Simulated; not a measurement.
**Energy, volume and coordination in Y4I**

Level of theory: DFT PBE, scalar-relativistic, plane waves, PAW. Settings: cutoff 420 eV, Γ-centred meshes spaced at most about 0.3 Å⁻¹, and about 0.25 Å⁻¹ or finer for metals (2π included), Gaussian smearing. No spin polarisation.

All energies are static (0 K, no zero-point motion). Rows are sorted by volume; energies count from the lowest form computed. Coordination counts Y atoms around I (those within 1.25 times the shortest such distance or 1.15 times the sum of covalent radii, 1.27 where that leaves under three). The table shows 5 of 9 forms computed.

```tsv
row	form	source	atoms	coordination	V (Å³/atom)	gap on mesh (eV)	ΔE (meV/atom)
1	P4/mmm	invented	5	I 8	34.3	0	?
2	Cmmm	invented	5	I 6	34.8	0	0
3	Im-3m	invented	5	I 8	35.8	0	492
4	Pm-3m	invented	5	I 6	36.3	0	235
5	P-43m	invented	5	I 4	39.6	0	381
```

The cell of row 1:

```cif
data_structure
_symmetry_space_group_name_H-M 'P 1'
_symmetry_Int_Tables_number 1
_cell_length_a 4.8315
_cell_length_b 4.8315
_cell_length_c 7.3463
_cell_angle_alpha 90.000
_cell_angle_beta 90.000
_cell_angle_gamma 90.000
_cell_volume 171.49
loop_
_atom_site_label
_atom_site_type_symbol
_atom_site_fract_x
_atom_site_fract_y
_atom_site_fract_z
_atom_site_occupancy
Y1 Y 0.00000 0.50000 0.23251 1
Y2 Y 0.50000 0.00000 0.23251 1
Y3 Y 0.00000 0.50000 0.76749 1
Y4 Y 0.50000 0.00000 0.76749 1
I1 I 0.50000 0.50000 0.50000 1
```

Question: Estimate the missing energy, and say where the row ranks.

Answer: 0.43 eV/atom, which puts it above row 5 and below row 3. Counting Y atoms around I, row 1 has I 8 and the lowest form (row 2) has I 6.

An observed structure of this formula, if there is one, may be missing.

These runs have no spin–orbit coupling, which can matter for I. A magnetic state wasn't ruled out in cells without spin, among them Cmmm, Pm-3m, P-43m, P4/mmm, Im-3m. Cells relaxed within their symmetry can be saddle points. Some candidate types were left out of the draw beforehand, so a known form may be missing.
